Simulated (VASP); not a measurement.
# Si (Fd-3m) in VASP: single point with PBE

Aim: the single point of Si with PBE.

All numbers are computed with VASP 6.6.1; they aren't measurements. Logs are shortened: lines on timing, memory, paths and dates and some standing lists are left out, and cuts for length are marked.

**1. The crystal as given**

The structure is cubic, space group Fd-3m (No. 227). The conventional cell has a = 5.469 Å, b = 5.469 Å, c = 5.469 Å, α = 90.00°, β = 90.00°, γ = 90.00°. Si (site symmetry -43m) has 4 Si at 2.37 Å as nearest neighbours.

The cell was built by a generator and needn't be a form met in nature.

**2. Single point, PBE**

Input file INCAR:

```
SYSTEM = Si
  PREC = Accurate
  ENCUT = 300
  EDIFF = 1E-6
  ISMEAR = -1
  SIGMA = 0.05
  LREAL = .FALSE.
  LASPH = .TRUE.
  NELM = 60
  ALGO = Normal
  ISIF = 2
  LWAVE = .FALSE.
  LCHARG = .FALSE.
  GGA = PE
  NBANDS = 166
```

Input file KPOINTS:

```
Automatic mesh
0
G
  2 2 2
  0 0 0
```

Input file POSCAR:

```
Si
1.0
   10.9380000000      0.0000000000      0.0000000000
    0.0000000000     10.9380000000      0.0000000000
    0.0000000000      0.0000000000     10.9380000000
Si
64
Direct
    0.5000000000      0.0000000000      0.0000000000
    0.7500000000      0.2500000000      0.0000000000
    0.7500000000      0.0000000000      0.2500000000
    0.0000000000      0.0000000000      0.0000000000
    0.2500000000      0.2500000000      0.0000000000
    0.5000000000      0.5000000000      0.0000000000
    0.7500000000      0.7500000000      0.0000000000
    0.2500000000      0.0000000000      0.2500000000
    0.5000000000      0.2500000000      0.2500000000
    0.7500000000      0.5000000000      0.2500000000
    0.5000000000      0.0000000000      0.5000000000
    0.7500000000      0.2500000000      0.5000000000
    0.7500000000      0.0000000000      0.7500000000
    0.0000000000      0.5000000000      0.0000000000
    0.2500000000      0.7500000000      0.0000000000
    0.0000000000      0.2500000000      0.2500000000
    0.2500000000      0.5000000000      0.2500000000
    0.5000000000      0.7500000000      0.2500000000
    0.0000000000      0.0000000000      0.5000000000
    0.2500000000      0.2500000000      0.5000000000
    0.5000000000      0.5000000000      0.5000000000
    0.7500000000      0.7500000000      0.5000000000
    0.2500000000      0.0000000000      0.7500000000
    0.5000000000      0.2500000000      0.7500000000
    0.7500000000      0.5000000000      0.7500000000
    0.0000000000      0.7500000000      0.2500000000
    0.0000000000      0.5000000000      0.5000000000
    0.2500000000      0.7500000000      0.5000000000
    0.0000000000      0.2500000000      0.7500000000
    0.2500000000      0.5000000000      0.7500000000
    0.5000000000      0.7500000000      0.7500000000
    0.0000000000      0.7500000000      0.7500000000
    0.6250000000      0.1250000000      0.1250000000
    0.8750000000      0.3750000000      0.1250000000
    0.8750000000      0.1250000000      0.3750000000
    0.1250000000      0.1250000000      0.1250000000
    0.3750000000      0.3750000000      0.1250000000
    0.6250000000      0.6250000000      0.1250000000
    0.8750000000      0.8750000000      0.1250000000
    0.3750000000      0.1250000000      0.3750000000
    0.6250000000      0.3750000000      0.3750000000
    0.8750000000      0.6250000000      0.3750000000
    0.6250000000      0.1250000000      0.6250000000
    0.8750000000      0.3750000000      0.6250000000
    0.8750000000      0.1250000000      0.8750000000
    0.1250000000      0.6250000000      0.1250000000
    0.3750000000      0.8750000000      0.1250000000
    0.1250000000      0.3750000000      0.3750000000
    0.3750000000      0.6250000000      0.3750000000
    0.6250000000      0.8750000000      0.3750000000
    0.1250000000      0.1250000000      0.6250000000
    0.3750000000      0.3750000000      0.6250000000
    0.6250000000      0.6250000000      0.6250000000
    0.8750000000      0.8750000000      0.6250000000
    0.3750000000      0.1250000000      0.8750000000
    0.6250000000      0.3750000000      0.8750000000
    0.8750000000      0.6250000000      0.8750000000
    0.1250000000      0.8750000000      0.3750000000
    0.1250000000      0.6250000000      0.6250000000
    0.3750000000      0.8750000000      0.6250000000
    0.1250000000      0.3750000000      0.8750000000
    0.3750000000      0.6250000000      0.8750000000
    0.6250000000      0.8750000000      0.8750000000
    0.1250000000      0.8750000000      0.8750000000
```

Potentials or basis: VASP PAW PBE potentials, release 64 (Si).

Command:

```console
cat potpaw_PBE.64/Si/POTCAR > POTCAR
mpirun -np 1 vasp_std > vasp.out
```

OUTCAR:

```text
SYSTEM = Si
   PREC = Accurate
   ENCUT = 300
   EDIFF = 1E-6
   ISMEAR = -1
   LREAL = .FALSE.
   LASPH = .TRUE.
   NELM = 60
   ISIF = 2
   GGA = PE

 ion  position               nearest neighbor table
   1  0.500  0.000  0.000-  33 2.37  47 2.37  55 2.37  63 2.37
   2  0.750  0.250  0.000-  33 2.37  34 2.37  45 2.37  56 2.37
   3  0.750  0.000  0.250-  33 2.37  35 2.37  39 2.37  50 2.37
   4  0.000  0.000  0.000-  36 2.37  39 2.37  45 2.37  64 2.37
   5  0.250  0.250  0.000-  36 2.37  37 2.37  55 2.37  61 2.37
   6  0.500  0.500  0.000-  37 2.37  38 2.37  56 2.37  62 2.37
[... 56 lines left out ...]
  63  0.625  0.875  0.875-   1 2.37   7 2.37  13 2.37  31 2.37
  64  0.125  0.875  0.875-   4 2.37  15 2.37  23 2.37  32 2.37

  LATTYP: Found a simple cubic cell.
 ALAT       =    10.9380000000

  Lattice vectors:

 A1 = (  10.9380000000,   0.0000000000,   0.0000000000)
 A2 = (   0.0000000000,  10.9380000000,   0.0000000000)
 A3 = (   0.0000000000,   0.0000000000,  10.9380000000)

Analysis of symmetry for initial positions (statically):
=====================================================================
 Subroutine PRICEL returns following result:

  LATTYP: Found a face centered cubic cell.
 ALAT       =     5.4690000000

  Lattice vectors:

 A1 = (   2.7345000000,  -2.7345000000,   0.0000000000)
 A2 = (   2.7345000000,   0.0000000000,   2.7345000000)
 A3 = (   0.0000000000,  -2.7345000000,   2.7345000000)

  32 primitive cells build up your supercell.

 Routine SETGRP: Setting up the symmetry group for a
 simple cubic supercell.

 Subroutine GETGRP returns: Found 48 space group operations
 (whereof 24 operations were pure point group operations)
 out of a pool of 48 trial point group operations.

The static configuration has the point symmetry T_d .
 The point group associated with its full space group is O_h .

Analysis of symmetry for dynamics (positions and initial velocities):
=====================================================================
 Subroutine PRICEL returns following result:

  LATTYP: Found a face centered cubic cell.
 ALAT       =     5.4690000000

  Lattice vectors:

 A1 = (   2.7345000000,  -2.7345000000,   0.0000000000)
 A2 = (   2.7345000000,   0.0000000000,   2.7345000000)
 A3 = (   0.0000000000,  -2.7345000000,   2.7345000000)

  32 primitive cells build up your supercell.

 Routine SETGRP: Setting up the symmetry group for a
 simple cubic supercell.

 Subroutine GETGRP returns: Found 48 space group operations
 (whereof 24 operations were pure point group operations)
 out of a pool of 48 trial point group operations.

The dynamic configuration has the point symmetry T_d .
 The point group associated with its full space group is O_h .

 Subroutine INISYM returns: Found 48 space group operations
 (whereof 24 operations are pure point group operations),
 and found    32 'primitive' translations

----------------------------------------------------------------------------------------

                                     Primitive cell

  volume of cell :      40.8944

  direct lattice vectors                    reciprocal lattice vectors
     2.734500000 -2.734500000  0.000000000     0.182848784 -0.182848784 -0.182848784
     2.734500000  0.000000000  2.734500000     0.182848784  0.182848784  0.182848784
     0.000000000 -2.734500000  2.734500000    -0.182848784 -0.182848784  0.182848784

  length of vectors
     3.867166986  3.867166986  3.867166986     0.316703384  0.316703384  0.316703384

  position of ions in fractional coordinates (direct lattice)
     0.000000000  0.000000000  0.000000000
     0.750000000  0.750000000  0.750000000

  ion indices of the primitive-cell ions
   primitive index   ion index
                 1           1
                 2          33

----------------------------------------------------------------------------------------

 KPOINTS: Automatic mesh

Automatic generation of k-mesh.
 Grid dimensions read from file:
 generate k-points for:    2    2    2

 Generating k-lattice:

  Cartesian coordinates                     Fractional coordinates (reciprocal lattice)
     0.045712196  0.000000000  0.000000000     0.500000000  0.000000000  0.000000000
     0.000000000  0.045712196  0.000000000     0.000000000  0.500000000  0.000000000
     0.000000000  0.000000000  0.045712196     0.000000000  0.000000000  0.500000000

  Length of vectors
     0.045712196  0.045712196  0.045712196

  Shift w.r.t. Gamma in fractional coordinates (k-lattice)
     0.000000000  0.000000000  0.000000000

 Subroutine IBZKPT returns following result:
 ===========================================

 Found      4 irreducible k-points:

 Following reciprocal coordinates:
            Coordinates               Weight
  0.000000  0.000000  0.000000      1.000000
  0.500000  0.000000  0.000000      3.000000
  0.500000  0.500000  0.000000      3.000000
  0.500000  0.500000  0.500000      1.000000
   k-points           NKPTS =      4   k-points in BZ     NKDIM =      4   number of bands    NBANDS=    166
   number of dos      NEDOS =    301   number of ions     NIONS =     64
   total plane-waves  NPLWV = 262144
   dimension x,y,z NGX =    64 NGY =   64 NGZ =   64
   dimension x,y,z NGXF=   128 NGYF=  128 NGZF=  128
   ions per type =              64
   NGX,Y,Z   is equivalent  to a cutoff of   9.73,  9.73,  9.73 a.u.
   NGXF,Y,Z  is equivalent  to a cutoff of  19.45, 19.45, 19.45 a.u.
 SYSTEM =  Si
   PREC   = accura    normal or accurate (medium, high low for compatibility)
   ISTART =      0    job   : 0-new  1-cont  2-samecut
   ICHARG =      2    charge: 1-file 2-atom 10-const
   ISPIN  =      1    spin polarized calculation?
   LNONCOLLINEAR =      F non collinear calculations
   LSORBIT =      F    spin-orbit coupling
   LASPH  =      T    aspherical Exc in radial PAW
   ENCUT  =  300.0 eV  22.05 Ry    4.70 a.u.  15.45 15.45 15.45*2*pi/ulx,y,z
   NELM   =     60;   NELMIN=  2; NELMDL= -5     # of ELM steps
   EDIFF  = 0.1E-05   stopping-criterion for ELM
   LREAL  =      F    real-space projection
   EDIFFG = 0.1E-04   stopping-criterion for IOM
   NSW    =      0    number of steps for IOM
   IBRION =     -1    ionic relax: 0-MD 1-quasi-New 2-CG
   NFREE  =      0    steps in history (QN), initial steepest desc. (CG)
   ISIF   =      2    stress and relaxation
   ISYM   =      2    0-nonsym 1-usesym 2-fastsym
   POTIM  = 0.5000    time-step for ionic-motion
   TEBEG  =    0.0;   TEEND  =   0.0 temperature during run
   PSTRESS=    0.0 pullay stress
   NELECT =     256.0000    total number of electrons
   NUPDOWN=      -1.0000    fix difference up-down
   EMIN   =  10.00;   EMAX   =-10.00  energy-range for DOS
   EFERMI =   0.00;   METHOD = LEGACY
   ISMEAR =    -1;   SIGMA  =   0.05  broadening in eV -4-tet -1-fermi 0-gaus
   EFERMI_NEDOS =   21; number of points for ismear=-14 and -15
   IALGO  =     38    algorithm
   IMIX   =      4    mixing-type and parameters
     AMIX     =   0.40;   BMIX     =  1.00
     AMIX_MAG =   1.60;   BMIX_MAG =  1.00
  volume/ion in A,a.u.               =      20.45       137.98
  Fermi-wavevector in a.u.,A,eV,Ry     =   0.950350  1.795901 12.288307  0.903165
  Thomas-Fermi vector in A             =   2.078718
   LORBIT       =      0    0 simple, 1 ext, 2 COOP (PROOUT), +10 PAW based schemes
   GGA     = PE    functional components
   LHFCALC =     F    Hartree Fock is set to
   AEXX    =    0.0000 exact exchange contribution
   IVDW    =     0    specifies the selected vdW correction
   LEPSILON=     F    determine dielectric tensor
   LRPA    =     F    only Hartree local field effects (RPA)
 non-spin polarized calculation
  energy-cutoff  :      300.00
  volume of cell :     1308.62
 maximum number of plane-waves:     15515
 NGX is ok and might be reduce to    64
   NGX = 31   NGY = 31   NGZ = 31

 number of electron     256.0000031 magnetization

 Free energy of the ion-electron system (eV)
  ---------------------------------------------------
  ext. energy  EPLUGINS =         0.00000000
  ---------------------------------------------------
  free energy    TOTEN  =      -346.84792556 eV

  energy without entropy =     -346.84665490  energy(sigma->0) =     -346.84729023

 E-fermi :   5.9242     XC(G=0):  -9.3258

 val. band max:        5.6178055901   @ k =   0.0000   0.0000   0.0000
 cond. band min:       6.2707858290   @ k =   0.5000   0.0000   0.0000
 fundamental gap:      0.6529802389
 Fermi energy:         5.9241688816

 k-point     1 :       0.0000    0.0000    0.0000
  band No.  band energies     occupation
      1      -6.1976      2.00000
      2      -5.1349      2.00000
      3      -5.1349      2.00000
      4      -5.1349      2.00000
      5      -5.1349      2.00000
      6      -5.1349      2.00000
[... 132 lines left out ...]
    139       6.7717      0.00000
    140       6.7717      0.00000

 k-point     2 :       0.5000    0.0000    0.0000
  band No.  band energies     occupation
      1      -5.9295      2.00000
      2      -5.9295      2.00000
      3      -4.8926      2.00000
      4      -4.8926      2.00000
      5      -4.8926      2.00000
      6      -4.8926      2.00000
[... 132 lines left out ...]
    139       7.6071      0.00000
    140       7.6071      0.00000

 k-point     3 :       0.5000    0.5000    0.0000
  band No.  band energies     occupation
      1      -5.6669      2.00000
      2      -5.6669      2.00000
      3      -5.6669      2.00000
      4      -5.6669      2.00000
      5      -4.6708      2.00000
      6      -4.6708      2.00000
[... 132 lines left out ...]
    139       7.5769      0.00000
    140       7.5769      0.00000

 k-point     4 :       0.5000    0.5000    0.5000
  band No.  band energies     occupation
      1      -5.4125      2.00000
      2      -5.4125      2.00000
      3      -5.4125      2.00000
      4      -5.4125      2.00000
      5      -5.4125      2.00000
      6      -5.4125      2.00000
[... 132 lines left out ...]
    139       7.1634      0.00000
    140       7.1634      0.00000
 [bands above 140 left out]

------------------------ aborting loop because EDIFF is reached ----------------------------------------

  FORCE on cell =-STRESS in cart. coord.  units (eV):
  Direction    XX          YY          ZZ          XY          YZ          ZX
  --------------------------------------------------------------------------------------
  -------------------------------------------------------------------------------------
  Total       -0.9241888     -0.9241888     -0.9241888     -0.0000000      0.0000000     -0.0000000
  in kB       -1.1315078     -1.1315078     -1.1315078     -0.0000000      0.0000000     -0.0000000
  external PRESSURE =      -1.1315078 kB  Pullay stress =       0.0000000 kB

 VOLUME and BASIS-vectors are now :
 -----------------------------------------------------------------------------
  energy-cutoff  :      300.00
  volume of cell :     1308.62
      direct lattice vectors                 reciprocal lattice vectors
    10.938000000  0.000000000  0.000000000     0.091424392  0.000000000  0.000000000
     0.000000000 10.938000000  0.000000000     0.000000000  0.091424392  0.000000000
     0.000000000  0.000000000 10.938000000     0.000000000  0.000000000  0.091424392

 POSITION                                       TOTAL-FORCE (eV/Angst)
 -----------------------------------------------------------------------------------
      5.46900      0.00000      0.00000         0.000000     -0.000000      0.000000
      8.20350      2.73450      0.00000        -0.000000      0.000000     -0.000000
      8.20350      0.00000      2.73450         0.000000     -0.000000     -0.000000
      0.00000      0.00000      0.00000        -0.000000      0.000000     -0.000000
      2.73450      2.73450      0.00000         0.000000     -0.000000      0.000000
      5.46900      5.46900      0.00000        -0.000000     -0.000000     -0.000000
[... 56 lines left out ...]
      6.83625      9.57075      9.57075         0.000000     -0.000000     -0.000000
      1.36725      9.57075      9.57075         0.000000     -0.000000      0.000000
 -----------------------------------------------------------------------------------
    total drift:                               -0.000000     -0.000000     -0.000000

  FREE ENERGIE OF THE ION-ELECTRON SYSTEM (eV)
  ---------------------------------------------------
  free  energy   TOTEN  =      -346.8479255551 eV

  energy  without entropy=     -346.8466549038  energy(sigma->0) =     -346.84729023
```

Wall time 8.8 min (1 thread of Intel Xeon Platinum 8488C (Sapphire Rapids), shared host); peak memory 0.68 GiB.

Results:

```
Free energy            : -346.8479 eV
Pressure               : -0.1 GPa
Band gap on the k mesh : 0.65 eV
```

Levels at points of the mesh, in eV from the valence-band top:
```tsv
k point	band 126	band 127	band 128	band 129	band 130	band 131
(0.00, 0.00, 0.00)	0.00	0.00	0.00	0.75	0.75	0.75
(0.50, 0.00, 0.00)	-0.79	-0.79	-0.79	0.65	0.65	1.58
(0.50, 0.50, 0.00)	-0.29	-0.29	-0.29	1.24	1.24	1.24
(0.50, 0.50, 0.50)	-0.74	-0.74	-0.74	1.55	1.55	1.55
```

Caveat: the cutoff is under 1.25 times the usual one of these potentials, so pressure, stress and relaxed cells hold a basis-set (Pulay) error. A k mesh can miss the band edges.
